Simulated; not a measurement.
Theory: DFT PBE, scalar-relativistic, plane waves, PAW. All cells share a 420 eV cutoff and Γ-centred k meshes spaced about 0.3 Å⁻¹ or finer (0.25 for metals, 2π included). No spin polarisation.

Relaxed forms of In₂Hg₂IBr₃:

Cell 1.

```
In Hg I Br
1.0
     5.02260    0.00000    0.00000
     0.00000    5.02260    0.00000
     0.00000    0.00000   13.73852
In Hg I Br
2 2 1 3
Direct
  0.50000 0.50000 0.70647
  0.50000 0.50000 0.29353
  0.00000 0.00000 0.90660
  0.00000 0.00000 0.09340
  0.50000 0.50000 0.00000
  0.00000 0.00000 0.27989
  0.00000 0.00000 0.72011
  0.50000 0.50000 0.50000
```

Cell 2.

```
In Hg I Br
1.0
     0.00000    7.62746    6.03998
     3.49172    0.00000    6.03998
     3.49172    7.62746    0.00000
In Hg I Br
2 2 1 3
Direct
  0.22759 0.22759 0.27241
  0.72759 0.72759 0.77241
  0.67471 0.29237 0.32529
  0.29237 0.67471 0.70763
  0.15498 0.15498 0.84502
  0.75173 0.33651 0.66349
  0.33651 0.75173 0.24827
  0.83452 0.83452 0.16548
```

Cell 3.

```
In Hg I Br
1.0
     5.70814    0.00000    0.00000
    -2.85407    4.94339    0.00000
     0.00000    0.00000    8.90879
In Hg I Br
2 2 1 3
Cartesian
  0.0000 3.2956 1.1768
  2.8541 1.6478 7.7320
  0.0000 3.2956 4.1321
  2.8541 1.6478 4.7766
  0.0000 0.0000 4.4544
  0.0000 3.2956 7.2090
  2.8541 1.6478 1.6998
  0.0000 0.0000 0.0000
```

Cell 4.

```
In Hg I Br
1.0
     4.26528    0.00000    0.00000
    -2.13264    3.69384    0.00000
     0.00000    0.00000   20.44474
In Hg I Br
2 2 1 3
Direct
  0.00000 0.00000 0.76516
  0.66667 0.33333 0.22668
  0.33333 0.66667 0.50278
  0.33333 0.66667 0.00006
  0.00000 0.00000 0.32259
  0.66667 0.33333 0.68206
  0.66667 0.33333 0.92446
  0.00000 0.00000 0.07620
```

Their energies and Kohn–Sham gaps, in order of energy:

```csv
row,ΔE (meV/atom),gap on mesh (eV)
a,0,0.95
b,11,1.51
c,36,0.44
d,49,none
```

Task: Which row belongs to which cell?

Result: Row a is cell 1, row b is cell 2, row c is cell 4, row d is cell 3. Counting Br or I atoms around Hg and In (for each partner element, those within 1.25 times its shortest distance or 1.15 times the sum of covalent radii, where it is the nearest in units of that sum or under 1.3; a plus sign parts groups by distance over the sum of covalent radii; the shortest distance is added where it exceeds 1.18 times the sum of covalent radii; a slash parts the counts of unlike sites): cell 1 (P4/mmm, 43.3 Å³/atom) has In 1, Hg 1; cell 2 (Fmm2, 40.2 Å³/atom) has In 2, Hg 2; cell 3 (P-3m1, 31.4 Å³/atom) has In 1+6, Hg 4 from 3.1 Å; cell 4 (P3m1, 40.3 Å³/atom) has In 3, Hg 3 from 4.4 Å/6.

Gaps are read on each cell's k mesh and can be smaller between its points; Kohn–Sham gaps at this level usually fall short of measured ones, and a small gap can close altogether. The k mesh leaves some 4 meV/atom of noise in the energy of each metallic cell. Weakly bound directions are ill-defined at this level, which has no dispersion term (P4/mmm, Fmm2, P3m1), and this can change margins and order among such cells. Spin–orbit coupling, which can matter for Hg and I, is left out. Hg atoms have no neighbour within bonding distance in P3m1, so such a cell has in effect fallen apart. With atoms moved at random, cell 1 went lower on a coarse mesh, which no converged run confirmed. Other cells relaxed within their symmetry can be saddle points.

Run times: 4 of the runs behind this (PBE cell relaxation; inputs of 8 atoms) took 59 to 96 s of wall time each, on one thread of Intel Xeon 6975P-C (Granite Rapids). Launch command: `dft run input.yaml --threads 1 --pin off --max-ram 2560MiB --backend cpu --events-out ev --progress --plain --runs-dir out`. The hosts were shared, and the program was a development build.
